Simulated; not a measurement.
Crystal: CuO.

```
CELL_PARAMETERS angstrom
2.55255 0.00000 0.00000
0.00000 2.55255 0.00000
0.00000 0.00000 2.55255
ATOMIC_POSITIONS crystal
Cu 0.00000 0.00000 0.00000
O 0.50000 0.50000 0.50000
```

Measurements of this composition are mostly on another form, of space group No. 15.

| Property | Result |
| --- | --- |
| Program | unnamed code |
| Task | relaxation of cell and atoms |
| Functional | PBE |
| Dispersion | D4 |
| Potentials or basis | built-in PAW |
| Cutoff | 420 eV (not typed: the program's choice for these potentials) |
| k mesh | 10 × 10 × 10 |
| Occupations | fermi-dirac, width 0.05 eV |
| Spin | no spin polarisation |

At the start: volume 8.32 Å³/atom.

Problem. Where does the relaxation end?

Solution. It ends after 7 steps and the volume is 8.93 Å³/atom (+7.4 %); space group Pm-3m (No. 221, to 0.05 Å).

The path:
```tsv
step	energy change (eV)	largest force (eV/Å)	volume (Å³)
1	0.0000	0.0000	16.63
2	-0.0359	0.0000	17.17
3	-0.0478	0.0000	17.74
4	-0.0476	0.0000	17.80
5	-0.0554	0.0000	17.80
6	-0.0552	0.0000	17.86
7	-0.0554	0.0000	17.86
```

Final structure:
```
Cu O
1.0
     2.61388    0.00000    0.00000
     0.00000    2.61388    0.00000
     0.00000    0.00000    2.61388
Cu O
1 1
Direct
  0.00000 0.00000 0.00000
  0.50000 0.50000 0.50000
```

Caveat: the plane-wave basis is chosen anew once the cell has moved, so the energies of steps on either side of that aren't comparable; the pressure holds a Pulay correction of +0.8 GPa for the finite cutoff; an odd number of electrons without spin polarisation forces a metal; a magnetic or distorted state may lie lower; the run has no spin polarisation; pairwise dispersion overbinds metals, which lowers pressure and volume.

Cost: the PBE+D4 cell relaxation behind this (2 atoms in its input) needed 6 s of wall time on 2 threads of Arm Neoverse V2, with a peak memory of 0.28 GiB. Launch command: `dft run input.yaml --threads 2 --pin off --max-ram 5632MiB --backend cpu --events-out ev --progress --plain --runs-dir out`. The host was shared, and the program was a development build.
